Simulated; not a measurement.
# Zn3CdS4: competing structures

These are results of DFT PBE, scalar-relativistic, plane waves, PAW, not measurements. Settings: cutoff 420 eV, Γ-centred meshes spaced at most about 0.3 Å⁻¹, and about 0.25 Å⁻¹ or finer for metals (2π included), Gaussian smearing. No spin polarisation.

The zero of energy is the elements' standard structures at the same level; no fitted shifts are applied.

All energies are static (0 K, no zero-point motion). The comparison covers the computed candidates alone. Kohn–Sham gaps at this level usually fall short of measured ones. The zero gap of P4/mmm, I-43m may come from the functional, which often closes small gaps. The reference form of S is held partly by dispersion forces, which this level lacks.

Invented guesses and database cells were relaxed alike, and ends that match in structure were merged. ΔE counts from the first row. Coordination counts S atoms around Cd and Zn (those within 1.25 times the shortest such distance or 1.15 times the sum of covalent radii, 1.27 where that leaves under three; a plus sign parts nearer from farther groups; the shortest distance is added where it exceeds 1.18 times the sum of covalent radii; a slash parts the counts of unlike sites). The ends were matched against large subsets of the Crystallography Open Database and the Materials Project, so a missing match doesn't prove that a structure is unreported.

```
#                            reached from  type and space group  atoms  Å³/atom                        coordination  ΔE (meV/atom)  gap on mesh (eV)       in databases                                                                                                             checks
1     a cell proposed by chemical analogy       Pmn2_1 (No. 31)     16     21.5                          Zn 4, Cd 4              0              1.74           no match                                                                                                                  -
2  Zn and Cd ordered on zinc blende sites       I-42m (No. 121)      8     21.5                          Zn 4, Cd 4              1              1.68           no match                                                                                                                  -
3  Zn and Cd ordered on zinc blende sites         Pmm2 (No. 25)      8     21.5                          Zn 4, Cd 4              4              1.64           no match  phonons real on a 2×1×1 q mesh, imaginary between its points (to 15i cm⁻¹, which can come from the interpolation)
4  Zn and Cd ordered on zinc blende sites       P-4m2 (No. 115)      8     21.5                          Zn 4, Cd 4              4              1.63           no match  phonons real on a 2×2×1 q mesh, imaginary between its points (to 16i cm⁻¹, which can come from the interpolation)
5                a Materials Project cell       P-43m (No. 215)      8     21.5                          Zn 4, Cd 4              7              1.68  Materials Project                                                                                                                  -
6     Zn and Cd ordered on wurtzite sites        P3m1 (No. 156)      8     21.6                          Zn 4, Cd 4             16              1.53           no match                                                                                no imaginary mode on a 2×2×1 q mesh
7                  BaMg4Si3 type (P4/mmm)      P4/mmm (No. 123)      8     19.7  Zn 4/8 from 2.9 Å, Cd 8 from 3.0 Å            708              0.00           no match                                                                                                                  -
8                     Tl3VS4 type (I-43m)       I-43m (No. 217)      8     18.0             Zn 4+4 from 2.7 Å, Cd 4            719              0.00           no match                                                                                                                  -
```

The first two are tied within the noise. The first: Space group Pmn2_1 (No. 31), orthorhombic, a = 7.860 Å, b = 6.803 Å, c = 6.436 Å. Around Zn on a site of symmetry 1 lie 4 S at 2.36–2.38 Å; Zn on a site of symmetry m is surrounded by 4 S at 2.35–2.37 Å; Cd has 4 S at 2.55–2.56 Å; S on a site of symmetry 1 has 3 Zn at 2.35–2.37 Å and 1 Cd at 2.55 Å; S on a site of symmetry m is surrounded by 3 Zn at 2.37–2.38 Å and 1 Cd at 2.56 Å; 1 more site not described. Its energy over the elements is −0.773 eV/atom. Whether it is stable depends on the other phases of the system, which aren't compared here. It is an invented cell; the lowest one relaxed from a database has Zn and Cd ordered on zinc blende sites, space group P-43m (No. 215) and lies 7 meV/atom higher.

```
Zn Cd S
1.0
     7.86042    0.00000    0.00000
     0.00000    6.80333    0.00000
     0.00000    0.00000    6.43563
Zn Cd S
6 2 8
Direct
  0.75089 0.66431 0.50050
  0.24911 0.66431 0.50050
  0.00000 0.17390 0.50182
  0.25089 0.33569 0.00050
  0.74911 0.33569 0.00050
  0.50000 0.82610 0.00182
  0.50000 0.16456 0.50270
  0.00000 0.83544 0.00270
  0.23705 0.34181 0.36759
  0.00000 0.83892 0.40042
  0.50000 0.81143 0.36887
  0.76295 0.34181 0.36759
  0.50000 0.16108 0.90042
  0.00000 0.18857 0.86887
  0.73705 0.65819 0.86759
  0.26295 0.65819 0.86759
```

The second: Space group I-42m (No. 121), tetragonal, a = 5.568 Å, c = 11.088 Å. Zn on a site of symmetry -4 is surrounded by 4 S at 2.37 Å; Zn on a site of symmetry -42m has 4 S at 2.36 Å; around Cd lie 4 S at 2.54 Å; S has 3 Zn at 2.36–2.37 Å and 1 Cd at 2.54 Å. Counting S atoms around Cd and Zn, the first and the second both have Zn 4, Cd 4. Shaken at random and relaxed again, row 2 came back. Shaken at random and relaxed again, row 3 came back. Shaken at random and relaxed again, row 6 came back. Cells without such a test can be saddle points. Some candidate types were left out of the draw beforehand, so a known form may be missing.
